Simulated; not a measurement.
**Is this AlIn3As4 stable against decomposition?**

These are results of an electronic-structure code, DFT PBE, scalar-relativistic, plane waves, PAW, not measurements. All cells share a 420 eV cutoff and Γ-centred k meshes spaced at most about 0.3 Å⁻¹ (about 0.25 or finer for metals, 2π included). No spin polarisation.

The zero of energy is the elements' standard structures at the same level; no fitted shifts are applied.

All energies are static (0 K, no zero-point motion). For metals, differences of a few meV/atom aren't resolved. The reference form of As is held partly by dispersion forces, which this level lacks.

The competitors are the elements and 3 reference phases of this chemical system (from databases or known types: AlAs, In3As, InAs), relaxed at the same level; other known phases may be missing.

The candidate was reached from: Al and In ordered on zinc blende sites.

```
Al In As
1.0
     4.28570    0.00000    0.00000
     0.00000    4.28570    0.00000
     0.00000    0.00000   12.15891
Al In As
1 3 4
Direct
  0.50000 0.50000 0.50000
  0.00000 0.00000 0.74048
  0.50000 0.50000 0.00000
  0.00000 0.00000 0.25952
  0.50000 0.00000 0.12977
  0.00000 0.50000 0.39064
  0.50000 0.00000 0.60936
  0.00000 0.50000 0.87023
```

**Question.** Is it stable, and against what?

**Answer.** Not stable. Its formation energy is -0.291 eV/atom. The lowest competing mixture at this composition is this:

| phase | space group | source | share of atoms | ΔE_f (eV/atom) |
| --- | --- | --- | --- | --- |
| AlAs | F-43m (No. 216) | COD | 0.2500 | -0.487 |
| InAs | F-43m (No. 216) | Materials Project | 0.7500 | -0.244 |

The mixture lies at -0.305 eV/atom, and the candidate lies 14 meV/atom above it. The candidate matches no cell in the subsets of the Crystallography Open Database and the Materials Project at hand. Such a margin is small enough for a metastable phase. Whether it is a true minimum wasn't tested by phonons.
